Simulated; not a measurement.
**What DFT gives for Bi$_{2}$TeI$_{2}$**

```
Te I Bi
1.0
     6.71705    3.87526   -0.00025
    -2.23941    3.87595   -0.00090
     0.00051   -0.00134    7.03938
Te I Bi
1 2 2
Cartesian
  4.4270 5.3651 2.8292
  -0.1537 2.4726 5.2329
  4.4695 2.6376 5.5709
  6.4651 3.8490 0.0651
  2.4489 3.8083 0.3605
```

Single point with PBE, no spin polarisation. Cutoff 420 eV, PAW datasets, 3×4×3 Γ-centred k mesh, fermi-dirac filling (width 0.1 eV).

Task: Is there a gap?

Result: Counting bands on this mesh leaves a gap of 0.18 eV, but it is narrow, so a finer mesh and a narrower smearing would have to settle it.

Task: What does the stress say?

Result: The pressure is -0.3 GPa (compression positive), so with the atoms held at these fractions the cell is close to zero pressure; the forces are large, so a full relaxation may end otherwise. The principal stresses -1.3, 0.1, 0.4 GPa differ, so its shape would change too.

Task: Describe some of the short contacts.

Result: I–Bi at 2.79 Å: least valence density 0.42 e/Å³ and ELF 0.43 there. Te–I at 3.36 Å: least valence density 0.16 e/Å³ and ELF 0.24 there. Te–Bi at 3.53 Å: least valence density 0.15 e/Å³ and ELF 0.45 there. Both are smooth PAW fields, read partly inside the augmentation spheres.

Task: Is it stable against the elements?

Result: 0.38 eV an atom against the elements' usual phases (free molecules for gases, crystals otherwise, with no correction for O₂ or N₂), so at this geometry it isn't bound against them. Relaxing would lower it.

Origin: a cell with a point defect, so it need not be a known compound. Caveats: the k mesh is coarse if the cell is a metal; atoms or cell far from equilibrium; the gap is not wide against the smearing.

Cost: the run behind this (5 atoms in its input) took 28 s of wall time on 2 threads (processor not recorded). The program was a development build.
